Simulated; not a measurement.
Computed with DFT PBE, scalar-relativistic, plane waves, PAW. Cutoff 420 eV, Γ-centred meshes of about 0.25 Å⁻¹ or finer for metals and 0.3 Å⁻¹ for insulators (2π included), Gaussian smearing. No spin polarisation.

Temperature and zero-point effects are left out.

Compare these two cells of Ta3GeMo, each relaxed at this level.

A.

```yaml
crystal:
  lattice:
    - [2.30803, 1.33254, 4.64767]
    - [-2.30803, 1.33254, 4.64767]
    - [0.00000, -2.66509, 4.64767]
  atoms:
    - { symbol: Ta, position: [0.20049, 0.20049, 0.20049] }
    - { symbol: Ta, position: [0.60326, 0.60326, 0.60326] }
    - { symbol: Ta, position: [0.40313, 0.40313, 0.40313] }
    - { symbol: Ge, position: [0.99606, 0.99606, 0.99606] }
    - { symbol: Mo, position: [0.79707, 0.79707, 0.79707] }
```

B.

```yaml
crystal:
  lattice:
    - [4.94458, -5.15446, 0.00000]
    - [4.94458, 5.15446, 0.00000]
    - [0.00000, 0.00000, 3.44368]
  atoms:
    - { symbol: Ta, position: [0.16665, 0.16665, 0.50000] }
    - { symbol: Ta, position: [0.83335, 0.83335, 0.50000] }
    - { symbol: Ta, position: [0.34067, 0.65933, 0.50000] }
    - { symbol: Ta, position: [0.65933, 0.34067, 0.50000] }
    - { symbol: Ta, position: [0.00000, 0.50000, 0.00000] }
    - { symbol: Ta, position: [0.50000, 0.00000, 0.00000] }
    - { symbol: Ge, position: [0.36540, 0.36540, 0.00000] }
    - { symbol: Ge, position: [0.63460, 0.63460, 0.00000] }
    - { symbol: Mo, position: [0.14100, 0.85900, 0.00000] }
    - { symbol: Mo, position: [0.85900, 0.14100, 0.00000] }
```

Problem. Which is lower in energy, and by how much?

Solution. A is lower, by 74 meV/atom. A has space group R3m (No. 160), 17.2 Å³/atom and no gap on its mesh; B has space group Cmmm (No. 65), 17.6 Å³/atom and no gap. Counting Mo or Ta atoms around Ge (for each partner element, those within 1.25 times its shortest distance or 1.15 times the sum of covalent radii, where it is the nearest in units of that sum or under 1.3), A has Ge 14 and B has Ge 8. In A, Ta on its first site is surrounded by 4 Ta at 2.83–2.84 Å, 3 Mo at 2.84 Å, 1 Ge at 2.85 Å, 3 Ge at 3.21 Å and 3 Ta at 3.23 Å; Ge is surrounded by 1 Mo at 2.77 Å, 7 Ta at 2.79–2.86 Å, 3 Ta at 3.21 Å and 3 Mo at 3.26 Å; Mo is surrounded by 7 Ta at 2.70–2.84 Å, 1 Ge at 2.77 Å, 3 Ge at 3.26 Å and 3 Ta at 3.30 Å; 2 more sites not described. In B, Ta on a site of symmetry 2mm is surrounded by 2 Ge at 2.61 Å, 4 Mo at 2.79 Å, 7 Ta at 3.21–3.44 Å, 2 Ta at 3.68 Å and 2 Ta at 3.88 Å; Ge is surrounded by 8 Ta at 2.61–2.82 Å and 1 Ge at 2.66 Å; Mo is surrounded by 8 Ta at 2.68–2.79 Å and 1 Mo at 2.91 Å; 2 more sites not described. Both come from trial cells of a structure search, whose lowest cell (P4/mmm, 17.0 Å³/atom) lies 157 meV/atom below the lower of the two.

Spin–orbit coupling, which can matter for Ta, is left out. Trial moments fell under 0.15 μB along the way in R3m and Cmmm; another start might hold them. Cells relaxed within their symmetry can be saddle points. Some candidate types were left out of the draw beforehand, so a known form may be missing.

Wall times with 5 to 10 atoms in the input, where recorded: PBE single point (2 runs), 39 to 91 s each; PBE cell relaxation (3 runs), 2.7 to 8.2 min each. They ran on one thread of Intel Xeon at 2.7 GHz. Launch command: `dft run input.yaml --threads 1 --pin off --max-ram 2560MiB --backend cpu --events-out ev --progress --plain --runs-dir out`. This isn't a like-for-like benchmark. The hosts were shared, and the program was a development build.
